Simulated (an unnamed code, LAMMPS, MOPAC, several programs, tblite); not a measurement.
## MoS2 (bilayer, stacking AA) from semi-empirical methods to plane-wave DFT

A MoS2 bilayer, stacking AA, relaxed with r2SCAN+rVV10 in the unnamed code, was computed with several methods. The sheet's in-plane cell has a = 3.172 Å, b = 3.172 Å (γ = 120.0°), and its outermost atoms lie 9.94 Å apart along the normal. Around Mo lie 6 S at 2.40 Å; around S lie 3 Mo at 2.40 Å. The cell comes from a prototype generator: it can be a known phase or a hypothetical one. Spin polarisation is off.

```
CELL_PARAMETERS angstrom
3.17152 0.00000 0.00000
-1.58576 2.74661 0.00000
0.00000 0.00000 43.38004
ATOMIC_POSITIONS crystal
Mo 0.33333 0.66667 0.24403
S 0.66667 0.33333 0.27990
S 0.66667 0.33333 0.20816
Mo 0.33333 0.66667 0.40143
S 0.66667 0.33333 0.43730
S 0.66667 0.33333 0.36556
```
The sheet repeats along a and b alone.

Gaps and times are for a single point on this cell. Times are rough, from shared hosts (Arm Neoverse N1), and each method has its own mesh and cell size. PM7 (MOPAC), GFN1-xTB (tblite), GFN2-xTB (tblite) treat a cluster of cells at its zone centre, which samples few k points: where these miss a band edge, the gap comes out too large for that reason alone. Gaps from k meshes are read at a limited set of points (mesh, symmetry points, PBE's band edges), so each method's own least gap may be somewhat smaller. Force fields have no electrons; where one was fitted to this phase, its volume and modulus reflect the fit. xTB and the PM methods were fitted mostly to molecules, and can miss a solid's gap by electronvolts. d marks a direct gap, i an indirect one (no mark: not told apart), a dash a value that wasn't computed or didn't pass its checks.

```
                              method              kind  gap (eV)  atoms computed  processor time
                MoS.rebomos (LAMMPS)       force field         –               6               –
                   GFN1-xTB (tblite)     tight binding      1.66              54               –
                   GFN2-xTB (tblite)     tight binding      1.86              54               –
light PBE (260 eV and a coarse mesh)  light plane-wave    1.43 i               6            10 s
                                 PBE         semilocal    1.44 i               6            53 s
                         PM7 (MOPAC)    semi-empirical      4.03              54               –
                              r2SCAN         semilocal    1.52 i               6           120 s
```

Against r2SCAN (1.52 eV) and with closed or daggered gaps left aside, the nearest gap at the points sampled is that of PBE (-0.08 eV) and the farthest that of PM7 (MOPAC) (+2.51 eV). r2SCAN is only a yardstick of convenience: semilocal gaps usually lie below measured ones, which GLLB-SC and hybrids aim to mend.

Runs without a result: GLLB-SC (GPAW) (single point).

The runs are scalar-relativistic, without spin-orbit coupling.
